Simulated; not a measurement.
The elements of this relaxed trial crystal are hidden behind letters.

```
lattice vectors (Å)
   4.2614    0.0000    0.0000
  -2.1307    3.6905    0.0000
   0.0000    0.0000   21.0948
fractional positions
X 0.3333 0.6667 0.6641
X 0.3333 0.6667 0.0086
X 0.6667 0.3333 0.4919
X 0.6667 0.3333 0.8364
Z 0.3333 0.6667 0.3280
Z 0.6667 0.3333 0.1724
Q 0.3333 0.6667 0.1360
Q 0.3333 0.6667 0.4466
Q 0.3333 0.6667 0.7909
Q 0.6667 0.3333 0.2915
Q 0.6667 0.3333 0.6187
Q 0.6667 0.3333 0.9630
```

These are results of DFT PBE, scalar-relativistic, plane waves, PAW, not measurements. Plane waves to 420 eV, a 12×12×2 mesh through Γ for the 12-atom cell and 0.10 eV Gaussian smearing; no spin polarisation.

- Space group: P3m1 (No. 156)
- Conventional cell: a = 4.261 Å, c = 21.095 Å
- Volume per atom: 27.65 Å³
- Density: 5.25 g/cm³
- Energy over the elements: −0.24 eV/atom
- Gap on the 12×12×2 mesh of the 12-atom cell: 0 eV (the bands meet within 0.015 eV)

Energies are uncorrected and count from the elements' standard states at the same level.

Question: X is a p-block element of period 5, Z is a p-block element of period 4 and Q is a p-block element of period 4. Which elements are they?

Answer: X = In, Z = Ga, Q = As, so the formula is In2GaAs3. Density times volume gives a mean mass of 5.25 × 27.65/1.6605 = 87.4 u per atom, and this set has 87.4 u. Around In on its first site lie 4 As at 2.64–2.67 Å; around Ga on its first site lie 4 As at 2.50–2.58 Å; As on its first site has 3 Ga at 2.58 Å and 1 In at 2.69 Å; 9 more sites not described. Other sets within the hints have nearly the same mass, so mass alone doesn't settle it; this one was computed.

The zero gap may come from the functional, which often closes small gaps. Symmetry constrained the relaxation, so the result can be a saddle point.

Wall time of the runs with 12 atoms in the input, where recorded: PBE single point, 28 s; PBE cell relaxation (2 runs), 3 to 16 min each. They ran on one thread of AMD EPYC (Zen 3). Launch command: `dft run input.yaml --threads 1 --pin off --max-ram 2560MiB --backend cpu --events-out ev --progress --plain --runs-dir out`. This isn't a like-for-like benchmark. The hosts were shared, and the program was a development build.
